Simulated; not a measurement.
An input:

```yaml
crystal:
  lattice:
    - [0.0, 1.8677264304, 1.8677264304]
    - [1.8677264304, 0.0, 1.8677264304]
    - [1.8677264304, 1.8677264304, 0.0]
  atoms:
    - { symbol: V, position: [0.0, 0.0, 0.0] }
hamiltonian:
  xc: revpbe
  pseudopotentials:
    kind: paw
    paw:
      V: "pseudopotentials/V.paw"
basis:
  ecutwfc: 420
  fft_grid_basis: typed
kpoints:
  mp_grid: { grid: [16, 16, 16], shift: [0, 0, 0] }
magnetization:
  spin_polarized: false
scf:
  occupations: { method: fermi_dirac, width: 0.1 }
  lower_state_search: "off"
output:
  stress: true
```

Terminal output

```
Engine: dft, aarch64-unknown-linux-gnu
Pseudopotentials: kind: paw
Pseudopotential: V, paw, valence charge 13, recommended cutoff 420 eV (normal) 
Functional definition: revPBE
  parameter kappa = 1.245
  parameter beta = 0.06672455060314922
  exchange = pbe_x(kappa = kappa, mu = beta*pi^2/3)
  correlation = pbe_c(beta = beta)
Crystal: 1 atoms, lattice volume = 13.031 Å³
Basis set: ecut = 420 eV, 259 PW (Γ)
Bands: 11, of which v1, the nominal top of the filled ones, is band 7 counted from 1 (6 counted from 0)
Symmetry: 48 space group operations
Space group: Fm-3m (ITA 225), of the structure as read, at distance tolerance 2.4e-5 Å
k-points: 145 of 4096
Non-local potential: V, projectors of the file, l = 0: 3, l = 1: 2, l = 2: 3, l = 3: 1
PAW form: soft (Blöchl's): semilocal exchange-correlation on the pseudo side does not see the compensation charge
PAW frozen core: V, regenerated for the run's functional, and the local potential with it (the file was generated under x = pbe(κ = 0.804, μ = 0.2195149727645171), c = pbe(β = 0.06672455060314922))
PAW one-centre angular grid: V, 590 points (default); XC on 64 Gauss nodes
Initial density: superposition of atomic densities (neutral atoms: chi_scale 0, normalization atom), corrected by the library's trained network
Initial wavefunctions: pseudopotential atomic-orbital guess
Functional: x = revpbe(κ = 1.245, μ = 0.2195149727645171), c = pbe(β = 0.06672455060314922)
SCF iter   1: F=—  HF=-2915.300617 eV  |F-HF|=—  |Δ(HF+E_count)|=         —  Δρ=2.33e-3  dr2=2.40e-4  ethr=1.77e-3  ⟨swp⟩=4.0  Hψ=7956  notcnv=0
SCF iter   2: F=—  HF=-2915.300670 eV  |F-HF|=—  |Δ(HF+E_count)|=   5.29e-5  Δρ=1.14e-3  dr2=6.22e-5  ethr=1.84e-6  ⟨swp⟩=1.4  Hψ=2933  notcnv=0
SCF iter   3: F=—  HF=-2915.300739 eV  |F-HF|=—  |Δ(HF+E_count)|=   6.89e-5  Δρ=5.23e-4  dr2=2.52e-5  ethr=4.78e-7  ⟨swp⟩=2.2  Hψ=2122  notcnv=0
SCF iter   4: F=—  HF=-2915.300732 eV  |F-HF|=—  |Δ(HF+E_count)|=   6.77e-6  Δρ=5.30e-5  dr2=1.53e-7  ethr=1.94e-7  ⟨swp⟩=3.0  Hψ=2726  notcnv=0
iter 5 did not close the SCF: its close was put off for the readings that it lacked (scf_convergence_deferred on its scf_iter line)
SCF iter   5: F=-2915.300732 eV  HF=-2915.300732 eV  |F-HF|=1.57e-8  |Δ(HF+E_count)|=   1.73e-8  Δρ=1.62e-5  dr2=2.01e-8  ethr=1.18e-9  ⟨swp⟩=2.1  Hψ=2552  notcnv=0
SCF iter   6: F=-2915.300732 eV  HF=-2915.300732 eV  |F-HF|=1.17e-9  |Δ(HF+E_count)|=   4.20e-9  Δρ=4.39e-6  dr2=1.50e-9  ethr=1.55e-10  ⟨swp⟩=1.5  Hψ=4767  notcnv=0
SCF 1 converged in 6 iterations: F = -2915.300732 eV  dr2 = 1.50e-9
SCF converged after 6 iterations
Free energy (F): -2915.300732 eV
Harris-Foulkes:  -2915.300732 eV  (|F-HF|=1.17e-9)
Internal energy: -2915.246082 eV  (E = F + TS)
E sigma→0 (E₀):  -2915.273407 eV
Entropy (-TS):   -0.054651 eV (-54.651 meV/atom)
Fermi energy:    17.603063 eV
--- Per-component energies (eV) ---
  E_band       = -134.970994
  E_kinetic    = 337.562948
  E_local      = -869.479954  (includes V_loc(G=0)·N_el)
  E_nonlocal   = -46.286109
  E_hartree    = 403.337900
  E_xc         = -131.010044
  E_vxc        = -165.934785  (∫ρ·V_xc dr)
  E_paw        = -1115.880850  (= ΣΔE_a)
  E_vpaw       = -197.507622  (= ΣTr[D̂ρ^β])
  E_aug_tail   = 0.000237  (compensation charges beyond the density's cutoff)
  E_ewald      = -1493.452877
  E_core_change = -0.037333  (= ΣΔE_core)
  E_smearing   = -0.054651  (= −TS)
  E_closure    = -0.000000  (closes the sum)
  Σ components = -2915.300732   (vs F -2915.300732, Δ=0.00e0)
--- Stress (GPa, compression-positive) ---
       16.427332      -0.000000       0.000000
        0.000000      16.427332       0.000000
        0.000000      -0.000000      16.427332
  P = ⅓ Tr σ = 16.4273 GPa (164.273 kbar)
```

Timing: the revPBE equation of state behind this needed 1.1 s of wall time on 2 threads (processor not recorded). The program was a development build.
